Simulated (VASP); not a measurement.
# LiH: screened Coulomb integrals of an active space by constrained RPA

LiH, molecule in box, 2 atoms in the cell.

| Functional | Screened Coulomb integral, mean over all pairs of target states (eV) | Bare Coulomb integral, mean over all pairs (eV) | Screened exchange between different states, mean (eV) | Bare exchange between different states, mean (eV) | Time (s) |
|---|---|---|---|---|---|
| LDA | 7.81 | 8.96 | 0.84 | 1.20 | 17 |
| PBE | 7.87 | 9.03 | 0.83 | 1.18 | 18 |

Limits: the molecule sits in a small periodic box, whose images bear on all the integrals, and no larger one was tried.

## Input of the first row

INCAR.step1:
```
SYSTEM = LiH
ENCUT    = 420            ! plane-wave cutoff, eV
PREC     = Accurate       ! precision mode
ISMEAR   = -1             ! smearing method
SIGMA    = 0.02           ! smearing width, eV
LASPH    = .True.         ! aspherical terms in the spheres
EDIFF    = 1E-7           ! SCF threshold, eV
GGA      = CA             ! functional
ALGO     = Normal         ! electronic algorithm
NELM     = 150            ! most SCF steps
LWAVE    = .True.         ! write WAVECAR
LCHARG   = .False.        ! write CHGCAR
```

INCAR.step2, as INCAR.step1 but for:
```
- ALGO = Normal
- NELM = 150
+ ALGO = Exact
+ NELM = 1
+ NBANDS = 121
+ LOPTICS = .True.
```

INCAR.step3:
```
SYSTEM = LiH
ENCUT    = 420            ! plane-wave cutoff, eV
PREC     = Accurate       ! precision mode
ISMEAR   = -1             ! smearing method
SIGMA    = 0.02           ! smearing width, eV
LASPH    = .True.         ! aspherical terms in the spheres
GGA      = CA             ! functional
ALGO     = CRPA           ! electronic algorithm
NBANDS   = 124            ! bands
ENCUTGW  = 90             ! cutoff of the response function
PRECFOCK = Fast         
LOCALIZED_BASIS= BLOCH        
LWAVE    = .False.        ! write WAVECAR
LCHARG   = .False.        ! write CHGCAR
NCRPA_BANDS= 1 2          
NTARGET_STATES= 1 2           
```

KPOINTS:
```
k-points
0
Gamma
  1 1 1
```

POSCAR:
```
LiH
1.0
    5.0000000000      0.0000000000      0.0000000000
    0.0000000000      5.0000000000      0.0000000000
    0.0000000000      0.0000000000      6.6000000000
Li H
1 1
Direct
    0.5000000000      0.5000000000      0.3791136300
    0.5000000000      0.5000000000      0.6208863700
```

Commands (each step's output is kept before the next begins):
```
cat potpaw_LDA.64/Li_GW/POTCAR potpaw_LDA.64/H_GW/POTCAR > POTCAR
cp INCAR.step1 INCAR
mpirun -np 4 vasp_std > vasp.out
cp INCAR.step2 INCAR
mpirun -np 4 vasp_std > vasp.out
cp INCAR.step3 INCAR
mpirun -np 4 vasp_std > vasp.out
```

Changes of the last row against the first:
```
(all steps)
- GGA = CA
+ GGA = PE
- cat potpaw_LDA.64/Li_GW/POTCAR potpaw_LDA.64/H_GW/POTCAR > POTCAR
+ cat potpaw_PBE.64/Li_GW/POTCAR potpaw_PBE.64/H_GW/POTCAR > POTCAR
```

VASP 6.6.1 took 17 s on 4 cores (Intel Xeon 6975P-C (Granite Rapids)), a shared host.
